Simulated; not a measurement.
Theory: DFT PBE, scalar-relativistic, plane waves, PAW. Settings: cutoff 420 eV, Γ-centred meshes spaced at most about 0.3 Å⁻¹, and about 0.25 Å⁻¹ or finer for metals (2π included), Gaussian smearing. No spin polarisation.

Each guess is relaxed in cell and atoms at zero pressure, on a coarse mesh first where it starts far from rest and then on a converged one. The steps can't lower the symmetry of the start, but it can rise. Energies are static (0 K, no zero-point motion).

Two unrelaxed guesses for SiSnTeSe3:

A.

```xyz
6
Lattice="5.0619 0.0000 0.0000 0.0000 5.0619 0.0000 0.0000 0.0000 6.3297" Properties=species:S:1:pos:R:3 pbc="T T T"
Si    2.5310    2.5310    0.0000
Sn    0.0000    0.0000    0.0000
Te    0.0000    0.0000    3.1649
Se    2.5310    0.0000    3.1649
Se    0.0000    2.5310    3.1649
Se    2.5310    2.5310    3.1649
```

B.

```xyz
6
Lattice="6.3982 0.0000 0.0000 -3.1991 5.5410 0.0000 0.0000 0.0000 4.4558" Properties=species:S:1:pos:R:3 pbc="T T T"
Si    0.0000    0.0000    0.0000
Sn    0.0000    3.6940    2.2279
Te    0.0000    0.0000    2.2279
Se    2.0445    2.5136    2.2279
Se    3.1991    0.5138    2.2279
Se    4.3537    2.5136    2.2279
```

**Question.** Which guess leads to the lower structure, and by how much?

**Answer.** A ends lower, by 49 meV/atom. A: P4/mmm at 27.0 Å³/atom → P4/mmm at 30.0 Å³/atom; B: P-6m2 at 26.3 Å³/atom → P-6m2 at 40.4 Å³/atom. The shortest distance is 2.77 Å (Te–Se and Se–Se) in the end of A and 2.54 Å (Sn–Se) in the end of B. End of A. Conventional cell: a = 5.546 Å, c = 5.855 Å. Si has 2 Se at 2.93 Å; Sn has 2 Te at 2.93 Å; Te is surrounded by 4 Se at 2.77 Å and 2 Sn at 2.93 Å; Se on a site of symmetry mmm is surrounded by 2 Se at 2.77 Å and 2 Te at 2.77 Å; 1 more site not described. End of B. Conventional cell: a = 7.292 Å, c = 5.261 Å. Around Si lie 2 Te at 2.63 Å; Sn has 3 Se at 2.54 Å; Te has 2 Si at 2.63 Å; around Se lie 1 Sn at 2.54 Å and 2 Se at 2.89 Å.

Ends held by symmetry can be saddle points. Neither end is the lowest form computed: that has space group P3m1 (No. 156) and lies 0.39 eV/atom below the better end. Even the lowest of the cells shown lies +0.57 eV/atom against the elements. Weakly bound directions are ill-defined at this level, which has no dispersion term (P-6m2), and this can change margins and order among such cells. These runs have no spin–orbit coupling, which can matter for Te. Some structure types and database cells were kept out of the candidates from the start, so a known form may be missing.
